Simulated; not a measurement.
Calculated electric field gradients for LiNbO3 at a changed volume

The cell is an entry of the Crystallography Open Database (COD), relaxed with PBE at fixed cell and then changed (volume scaled by 0.96, ions relaxed).

```cif
data_LiNbO3
_symmetry_space_group_name_H-M 'R-3c:H'
_symmetry_Int_Tables_number 167
_cell_length_a 5.0684
_cell_length_b 5.0684
_cell_length_c 13.3163
_cell_angle_alpha 90.000
_cell_angle_beta 90.000
_cell_angle_gamma 120.000
loop_
_atom_site_label
_atom_site_type_symbol
_atom_site_symmetry_multiplicity
_atom_site_Wyckoff_symbol
_atom_site_fract_x
_atom_site_fract_y
_atom_site_fract_z
Li Li 6 a 0.0000 0.0000 0.2500
Nb Nb 6 b 0.0000 0.0000 0.0000
O O 18 e 0.0322 0.3333 0.0833
```

One atom of each set is listed; the run and its k-mesh use a cell of 10 atoms with edges of 5.32, 5.32, 5.32 Å.

All values are calculated (DFT, PBE, plane waves and PAW, scalar-relativistic, 420 eV cutoff, Γ-centred 7×7×7 k-points, Fermi–Dirac smearing 0.02 eV), not measured.

Conventions: |V_zz| ≥ |V_yy| ≥ |V_xx|, η = (V_xx − V_yy)/V_zz, C_Q = eQV_zz/h. ν_Q = 3|C_Q|/[2I(2I − 1)].

⁶Li: I = 1, Q = -0.8080 mb; 93Nb: I = 9/2, Q = -320.0 mb; 17O: I = 5/2, Q = -25.58 mb. Quadrupole moments are those of Pyykkö's year-2017 table.

| site | atoms | first shell | C_Q (MHz) | η | ν_Q (MHz) |
| --- | --- | --- | --- | --- | --- |
| Li | 2 | 3 O at 1.85 Å; also 6 O at 2.74 Å | -0.006 | 0.00 | 0.009 |
| Nb | 2 | 6 O at 1.96 Å | -6.01 | 0.00 | 0.250 |
| O | 6 | 1 Li at 1.85 Å, 2 Nb at 1.96 Å; also 2 Li at 2.74 Å | 0.397 | 0.82 | 0.060 |

An axis of threefold or higher order runs through Li and Nb, so V_zz lies along it and η is zero.

This high-symmetry form of LiNbO3 is unstable when cold, to polar shifts of Li and Nb. The symmetry of the cell holds that distortion back, wholly or in part, and it would change the field gradients, the more the larger the distortion. Without spin–orbit coupling (the program notes it for Nb) the gradients can shift by some per cent, and by up to a factor of two, as the program warns. With these PAW files V_zz is typically within 2 to 3 % of all-electron values, but misses above 10 % occur on Li. At this changed cell the PBE pressure is 17 GPa.

The relaxation (4 steps) took 11 s of wall time (38 s of CPU time) and 0.54 GiB at its peak, on 4 threads of Arm Neoverse V1 (aarch64; 8 cores open to the job, memory cap 8.0 GiB, no GPU), a shared host with a load of 0.4 a core.
